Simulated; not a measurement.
## Charge transition levels of an Al vacancy in zincblende AlN

Supercell of 63 atoms (a = 8.755 Å, b = 8.755 Å, c = 8.755 Å, α = 90.00°, β = 90.00°, γ = 90.00°), the single k point (¼, ¼, ¼) without its symmetry partners, the program with PAW and plane waves, without spin–orbit coupling. Each charge state was relaxed with PBEsol; other functionals are single points on PBEsol atoms; where several starts ran, each row takes the lowest. The valence top and gap of the host come from its small cell on a dense mesh, with the band extrema sought between the mesh points, lined up by the mean potential. Energies hold the monopole and alignment terms (assumed dielectric constant 8.5) and put the Fermi level at the host's valence top.

PBEsol (host gap 3.19 eV):

```csv
charge,energy less that of q = +1 (eV),moment (μB),nearest atoms to the placed atom or the middle of the vacant sites (Å)
+1,0.000,2.0 (absolute 3.7),"N 2.16, N 2.16, N 2.17, N 2.18"
0,0.167,3.0,"N 2.10, N 2.10, N 2.10, N 2.14"
−1,1.439,2.0,"N 2.05, N 2.11, N 2.11, N 2.12"
−2,3.347,1.0,"N 2.06, N 2.10, N 2.10, N 2.11"
−3,5.860,0 (no spin),"N 2.08, N 2.09, N 2.09, N 2.09"
```

**Question.** Where do the PBEsol transition levels lie? A level (q/q′) is [E(q′) − E(q)]/(q − q′).

**Answer.** Among the charges computed, from the valence top: (+1/0) at 0.17 eV; (0/−1) at 1.27 eV; (−1/−2) at 1.91 eV; (−2/−3) at 2.51 eV.

**Question.** With a host gap of 4.55 eV, estimate where HSE06 puts the levels of the charges 0, −3.

**Answer.** Among the charges computed, from the valence top: (0/−3) at 2.75 eV, across charges that are missing here (it is a level only if those are never the lowest).

HSE06 (host gap 4.55 eV):

```tsv
charge	energy less that of q = 0 (eV)	moment (μB)	nearest atoms to the placed atom or the middle of the vacant sites (Å)
0	0.000	3.0	N 2.10, N 2.10, N 2.10, N 2.14
−3	8.263	0 (no spin)	N 2.08, N 2.09, N 2.09, N 2.09
```

A level within a few tenths of an eV of an edge may be shallow, or near the edge only because that functional's gap is too small. A cell of this size at one k point can't place a shallow carrier.

Semilocal functionals tend to spread a hole or an electron that a hybrid traps, and a hybrid on PBEsol atoms lacks the distortion that traps it.

The alignment term reaches 0.62 eV here, and the levels are uncertain by a good part of that.

The aluminium vacancy acts as a deep triple acceptor in PBEsol, with levels running from 1.27 eV to 2.51 eV above the valence top. Removing Al leaves nitrogen dangling bonds short of three electrons. Each electron added fills one of these N 2p-like holes and repels those already there, so the levels climb.

The moment falls from 3.0 to 1.0 μB between the neutral and −2 states, as expected for parallel holes being filled one by one. In the +1 state the absolute moment far exceeds the net one, which suggests that one nitrogen spin opposes the others. The nitrogen atoms also draw inward on average as electrons are added, probably because a filled lone pair favours a more pyramidal nitrogen than a half-filled one.

HSE06 puts (0/−3) higher in absolute energy but at nearly the same fraction of its gap as the mean of the three PBEsol acceptor levels, probably because exact exchange lowers the valence top. Without formation energies, the levels don't show how many vacancies form to compensate donors.

Wall times, where recorded: PBEsol single point (4 runs), 0.7 to 13 s each on 7 to 8 threads, plus one NVIDIA GB300 GPU for one of the runs; PBEsol relaxation (5 runs, 63 atoms), 3.6 to 64 s each on 2 to 8 threads, plus one NVIDIA GB200 or GB300 or H100 GPU for 4 of the runs; HSE06 single point (6 runs), 11 s to 4.1 min each on 7 to 8 threads, plus one NVIDIA GB300 GPU for 2 of the runs. They ran on 2 to 8 threads of AMD EPYC 7R13 or Arm Neoverse V2 (where recorded), plus one NVIDIA GB200 or GB300 or H100 GPU for 7 of the runs. Launch command of the longest: `dft run in.yaml --threads 7 --pin off --max-ram 26600MiB --runs-dir r --events-out ev --progress --plain`. Each time covers all that its run computed. Some machines were shared with other jobs. The program was a development build.
